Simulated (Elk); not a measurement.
**A metal with nuclear charge 73.78 (Ta–W)**

The nuclei carry fractional charges, and the cell as many electrons: an alchemical model of alloying.

Elk 11.2.3 (with local patches), all-electron APW+lo, PBE, scalar-relativistic bands, R·Kmax = 7.5, lmax = 8, energies extrapolated to zero smearing, Fermi–Dirac smearing of 0.082 eV, spheres of 2.45 bohr, meshes bcc 17×17×17, fcc 17×17×17, hcp 16×16×9; all structures at 15.63 Å³/atom, hcp at c/a = 1.62. For eight real non-magnetic metals such differences agreed with a second LAPW code within 2 meV/atom on the same meshes, but the meshes themselves leave up to 10 meV/atom. N(EF) comes from the interpolated density of states. The volume was set, not relaxed.

| structure | E − E(bcc, no spin) (meV/atom) | N(EF), interpolated DOS (states/eV/atom) |
| --- | --- | --- |
| bcc | 0.0 | 0.34 |
| fcc | ? | ? |
| hcp | 683.0 | 1.32 |

Problem. Fill in "N(EF), interpolated DOS (states/eV/atom)" for the row "fcc".

Solution. 1.16.

Problem. Give the missing entry: row "fcc", column "E − E(bcc, no spin) (meV/atom)".

Solution. 603.1.

Time and hardware: 3 timed runs behind this needed 26 to 61 s of wall time each, on one thread of Intel Xeon 6975P-C (Granite Rapids). Launch command: `OMP_NUM_THREADS=1 elk`. The hosts were shared, so the times are rough.
